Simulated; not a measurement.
**SiRu: levels along high-symmetry lines**

```yaml
crystal:
  lattice:
    - [0.00000, 2.44293, 2.44293]
    - [2.44293, 0.00000, 2.44293]
    - [2.44293, 2.44293, 0.00000]
  atoms:
    - { symbol: Ru, position: [0.00000, 0.00000, 0.00000] }
    - { symbol: Si, position: [0.50000, 0.50000, 0.50000] }
```

Atom numbers follow the list: Ru1, Si2.

The cell was built from the rocksalt type and relaxed in the same program, and has space group Fm-3m; it needn't be a known or the stable phase.

Method: DFT, PBE, all-electron LAPW, scalar-relativistic.

Settings: a Γ-centred 12×12×12 k mesh, Fermi–Dirac smearing of 0.08 eV, basis error target 1 meV/atom, no spin polarisation.

Points in fractions of the reciprocal vectors of this cell: Γ (0, 0, 0), X (0.5, 0, 0.5), U (0.625, 0.25, 0.625), K (0.375, 0.375, 0.75), L (0.5, 0.5, 0.5), W (0.5, 0.25, 0.75). The path joins them by straight lines in the order Γ–X–U–K–Γ–L–W–X; legs that retrace an earlier one aren't tabulated. Energies are in eV from the Fermi level.

(1) List the levels at W between -20 and 1.5 eV.

(2) List the levels at X between -20 and 1.5 eV.

(3) List the levels at U between -20 and 1.5 eV.

(4) What is the band gap?

## Answers

(1) -8.19, -4.39 (×2), -3.93, -0.31, 0.32 (×2), 0.50.

(2) -8.83, -4.24, -4.22, -1.62, -0.32 (×2), 0.01 (×2).

(3) -8.29, -4.84, -4.35, -3.15, -0.96, -0.63, 0.53, 1.48.

(4) none: bands cross the Fermi level, a metal.

Cost: the run behind this (2 atoms in its input) took 15 s of wall time on one thread (processor not recorded). The program was a development build.
